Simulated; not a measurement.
# Electron–phonon scattering in BeCo in the Bh ordering, part 5 of 6

How good a conductor is BeCo in the Bh ordering when only phonons scatter, and how much computing does the answer need?

DFT PBE, scalar-relativistic, plane waves, PAW.

So far, log mean phonon energy ħω_log, spin up (meV): step 5 (electron–phonon run: q 2×2×1, k 8×8×5, scattering 12×12×8) 26.2; step 6 (k-mesh 12×12×6, scattering mesh 18×18×12, q mesh 3×3×2) 30.5; step 8 (added electrons per cell -0.1) 23.5. The relaxed cell has a = 2.441, c = 3.525 Å (conventional setting).

The structure was built from a prototype and need not be the compound's stable phase.

## Step 9: Electron–phonon run: other temperatures

The coarse run is repeated with another list of temperatures.

input.yaml

```yaml
crystal:
  lattice:
    - [2.440619312, 2.9506e-06, 0.0]
    - [-1.2203122113, 2.1136368499, 0.0]
    - [0.0, 0.0, 3.5252629504]
  atoms:
    - { symbol: Be, position: [0.3333333333, 0.6666666667, 0.25], spin: -0.01 }
    - { symbol: Co, position: [0.6666666667, 0.3333333333, 0.75], spin: 0.13 }
kpoints:
  mp_grid: { grid: [8, 8, 5] }
hamiltonian:
  xc: pbe
scf:
  occupations: { method: gaussian, width: 0.15 }
output:
  eigenvalues: true
  populations: true
magnetization:
  spin_polarized: true
phonons:
  method: dfpt
  qmesh: [2, 2, 1]
  temperatures: { t_max: 1000, t_step: 50 }
  qpath:
    path:
      - [[0.0, 0.0, 0.0], [0.5, 0.0, 0.0], [0.33333333, 0.33333333, 0.0], [0.0, 0.0, 0.0], [0.0, 0.0, 0.5], [0.5, 0.0, 0.5], [0.33333333, 0.33333333, 0.5], [0.0, 0.0, 0.5]]
      - [[0.5, 0.0, 0.5], [0.5, 0.0, 0.0]]
      - [[0.33333333, 0.33333333, 0.5], [0.33333333, 0.33333333, 0.0]]
    npoints: 10
  electrical_resistivity:
    mesh: [12, 12, 8]
    temperatures: [100.0, 300.0, 500.0, 700.0, 900.0, 1100.0, 1300.0]
  electron_occupations: "off"
```

On the command line:

```bash
$ dft run input.yaml --threads 4 --pin off --max-ram 8192MiB --backend cpu --events-out ev --progress --plain --runs-dir out
```

Numbers of over 12 decimals in the logs are rounded to 6 here.

Output:

```text
[...]
Crystal: 2 atoms, lattice volume = 18.185 Å³
Basis set: ecut = 420 eV, 341 PW (Γ), exchange–correlation on 36×36×48 points (8 copies of the dense FFT grid, shifted against one another)
Bands: 14, of which v1, the nominal top of the filled ones, is band 10 counted from 1 (9 counted from 0)
Symmetry: 12 space group operations
[...]
k-points: 30 of 320 (time reversal used)
[...]
Starting moments: Σ|m| = 0.14 μB on 2 of 2 sites
[...]
SCF 1 converged in 18 iterations: F = -5219.184476 eV  dr2 = 1.39e-10
[...]
SCF iter   6: F=-5219.184476 eV  HF=-5219.184476 eV  |F-HF|=4.55e-12  |Δ(HF+E_count)|=    0.00e0  Δρ=9.31e-8 (↑9.31e-8 ↓6.98e-8)  dr2=3.83e-12  dr2_m=3.12e-14  M=0.097 μB ∫|m|=0.114 μB  ethr=1.00e-12  ⟨swp⟩=3.0  Hψ=2894  notcnv=0
SCF 2 converged in 6 iterations: F = -5219.184476 eV  dr2 = 3.83e-12
[...]
SCF iter   6: F=-5219.184476 eV  HF=-5219.184476 eV  |F-HF|=1.82e-12  |Δ(HF+E_count)|=    0.00e0  Δρ=9.28e-8 (↑9.28e-8 ↓6.95e-8)  dr2=3.80e-12  dr2_m=3.11e-14  M=0.097 μB ∫|m|=0.114 μB  ethr=1.00e-12  ⟨swp⟩=1.0  Hψ=1920  notcnv=0
SCF 3 converged in 6 iterations: F = -5219.184476 eV  dr2 = 3.80e-12
[...]
SCF converged after 6 iterations
Magnetization: 0.0974 μB (9.5487 up, 9.4513 down)
Absolute magnetization: 0.1143 μB (∫|ρ↑−ρ↓|, with the PAW one-centre terms)
[...]
Per-site moments (μB) at R_I (Å): [(-0.00332609, 0.930863), (0.104815, 0.930863)]
Free energy (F): -5219.184476 eV
[...]
Internal energy: -5219.162385 eV  (E = F + TS)
E sigma→0 (E₀):  -5219.173431 eV
Entropy (-TS):   -0.022091 eV (-11.045 meV/atom)
Fermi energy:    14.297336 eV
[...]
--- Band table (eV; the first three rows and the last of 60) ---
  k-point 0 ↑: bands = [... 6 lower, 12.5799, 12.5799, 13.6165, 14.1502, 14.1502, 21.5522, 29.3804, 29.3804]
  k-point 1 ↑: bands = [... 6 lower, 12.5927, 12.5927, 12.9101, 14.1170, 14.1170, 23.6167, 29.4322, 29.4322]
  k-point 2 ↑: bands = [... 6 lower, 12.4359, 12.6137, 12.6137, 14.0639, 14.0639, 27.9992, 29.5016, 29.5016]
  k-point 29 ↓: bands = [... 6 lower, 11.9984, 12.4317, 13.2375, 15.2031, 17.7731, 19.0216, 21.7170, 22.8640]
[...]
ASR residual: 2.515e-4 → 0.000e0 eV/Å²; symmetrization residual: 1.961e-7 eV/Å²
  ASR residual per site (eV/Å²): 2.51e-4 9.53e-5
  Γ frequencies (cm⁻¹): 0.00 0.00 0.00 317.72 317.72 544.00
--- Phonons (arbitrary-q DFPT): 2 irreducible q on the 2×2×1 mesh ---
[...]
interpolated dispersion: 93 rows × 6 modes
[...]
--- Electrical resistivity: potentials and phonons of a 2×2×1 supercell ---
[...]
at the Fermi level of each mesh (of a tensor a third of its trace):
[...]
12×12×8     up              0.5873              4.1756    0.3275    0.3568          26.243
        12×12×8   down              1.0549              4.0130    0.3513    0.4889          24.133
          6×6×4     up              0.5880              3.7280    0.3840    0.3957          26.654
          6×6×4   down              1.5569              4.3159    0.4821    0.7164          25.612
  resistivity on the deck's mesh, µΩ·cm:
[...]
100.00      1.7787e0              no      2.0716e0      2.0716e0      1.1930e0        2.3831e0          1.8396e0
    300.00      1.2787e1              no      1.5369e1      1.5369e1      7.6241e0        1.3984e1          1.1936e1
    500.00      2.2470e1              no      2.7003e1      2.7003e1      1.3405e1        2.4727e1          2.0997e1
    700.00      3.1379e1              no      3.7739e1      3.7739e1      1.8659e1        3.4844e1          2.9475e1
    900.00      3.9852e1              no      4.7952e1      4.7952e1      2.3650e1        4.4531e1          3.7656e1
   1100.00      4.8037e1              no      5.7802e1      5.7802e1      2.8507e1        5.3877e1          4.5666e1
   1300.00      5.6017e1              no      6.7381e1      6.7381e1      3.3289e1        6.2946e1          5.3562e1
[...]
vibrations of 4 cells: unjudged by the run; compare a larger repeat
[...]
--- Löwdin populations: 2 sites ---
  site symbol       q [e]    m [muB]
     0     Be      1.0514     0.0016
     1     Co     17.2087     0.1034
  spilling = 0.038943 (of n_electrons = 19.000000)
```

Elapsed: 55 s, on 4 threads of Arm Neoverse V2, shared host; peak memory 0.76 GiB; 3.4 min of CPU time.

This step gave:

```
magnetization                                     : 0.09742 μB
absolute magnetization                            : 0.1143 μB
site moments                                      : -0.003326, 0.1048 μB
zero point energy                                 : 0.1135 eV/cell
highest frequency, solved or plainly interpolated : 563.6 cm⁻¹
Debye temperature (second moment)                 : 623 K
resistivity at 300 K                              : 12.79 μΩ cm, mean of the axes
resistivity times mean free path                  : 7.035, 7.035, 6.167 × 10⁻¹⁶ Ω m² (xx, yy, zz)
coupling λ by branch                              : 0.0955, 0.0571, 0.14, 0.0156, 0.0242, 0.00984 (branches by rank of frequency)
coupling constant λ, spin up                      : 0.3275
coupling constant λ, spin down                    : 0.3513
log mean phonon energy ħω_log, spin up            : 26.24 meV
log mean phonon energy ħω_log, spin down          : 24.13 meV
density of states at the Fermi level, spin up     : 0.5873 states/eV a spin and cell
density of states at the Fermi level, spin down   : 1.055 states/eV a spin and cell
transport coupling constant λ_tr, spin up         : 0.3942, 0.3942, 0.2822 (xx, yy, zz)
```

One curve a spin channel. Eliashberg function α²F against phonon energy:

| phonon energy (meV) | α²F up | α²F tr up | α²F down | α²F tr down |
| --- | --- | --- | --- | --- |
| 2.5 | 7.9e-6 | 0 | 1.1e-4 | 0 |
| 5.0 | 7.6e-4 | 2.3e-4 | 0.00229 | 3.3e-4 |
| 7.5 | 0.00289 | 0.00107 | 0.00852 | 0.00162 |
| 10.0 | 0.00758 | 0.00355 | 0.0199 | 0.00548 |
| 12.5 | 0.0158 | 0.0105 | 0.0310 | 0.0156 |
| 15.0 | 0.0370 | 0.0280 | 0.0577 | 0.0398 |
| 17.5 | 0.0980 | 0.0798 | 0.106 | 0.101 |
| 20.0 | 0.120 | 0.116 | 0.131 | 0.156 |
| 22.5 | 0.143 | 0.145 | 0.164 | 0.221 |
| 25.0 | 0.195 | 0.217 | 0.217 | 0.333 |
| 27.5 | 0.198 | 0.222 | 0.191 | 0.323 |
| 30.0 | 0.642 | 0.902 | 0.563 | 1.21 |
| 32.5 | 0 | 0 | 0 | 0 |
| 35.0 | 0 | 0 | 0 | 0 |
| 37.5 | 0.00240 | 0.00270 | 0.00784 | 0.00508 |
| 40.0 | 0.0292 | 0.0272 | 0.0651 | 0.0416 |
| 42.5 | 0.0538 | 0.0493 | 0.0544 | 0.0627 |
| 45.0 | 0.140 | 0.106 | 0.0848 | 0.107 |
| 47.5 | 0.0616 | 0.0580 | 0.0447 | 0.0636 |
| 50.0 | 0.148 | 0.146 | 0.0961 | 0.151 |
| 52.5 | 0 | 0 | 0 | 0 |
| 55.0 | 0 | 0 | 0 | 0 |
| 57.5 | 0 | 0 | 0 | 0 |
| 60.0 | 0 | 0 | 0 | 0 |
| 62.5 | 0 | 0 | 0 | 0 |
| 65.0 | 0.00622 | 0.00644 | 0.0364 | 0.0151 |
| 67.5 | 0.0395 | 0.0494 | 0.0496 | 0.0714 |

Resistivity, by row:

| T (K) | ρ_xx (μΩ cm) | ρ_yy | ρ_zz | ρ by Ziman's lowest order, mean | ρ by relaxation times, mean | within 2 % of the coarser mesh |
| --- | --- | --- | --- | --- | --- | --- |
| 100 | 2.072 | 2.072 | 1.193 | 2.383 | 1.84 | no |
| 300 | 15.37 | 15.37 | 7.624 | 13.98 | 11.94 | no |
| 500 | 27 | 27 | 13.4 | 24.73 | 21 | no |
| 700 | 37.74 | 37.74 | 18.66 | 34.84 | 29.48 | no |
| 900 | 47.95 | 47.95 | 23.65 | 44.53 | 37.66 | no |
| 1100 | 57.8 | 57.8 | 28.51 | 53.88 | 45.67 | no |
| 1300 | 67.38 | 67.38 | 33.29 | 62.95 | 53.56 | no |

By its own test the run is not converged in the mesh. λ = 0.343 and 12.8 μΩ cm at 300 K, against 0.343 and 12.8 in the run with q 2×2×1, k 8×8×5, scattering 12×12×8 (+0.0 % and +0.0 %). By the run's own test λ of one spin channel moves by 37 % between its two finest scattering meshes.

(Part 5 of 6 ends here.)

[Logs are printed without paths, hosts, clocks, repeated set-up lines and the standing remarks that a program may print on its own settings, such as how far it seeks lower states.]

[Hosts, paths, dates, database ids (printed as entryN), source tags and the programs' standing remarks are cut or masked in the printed files.]
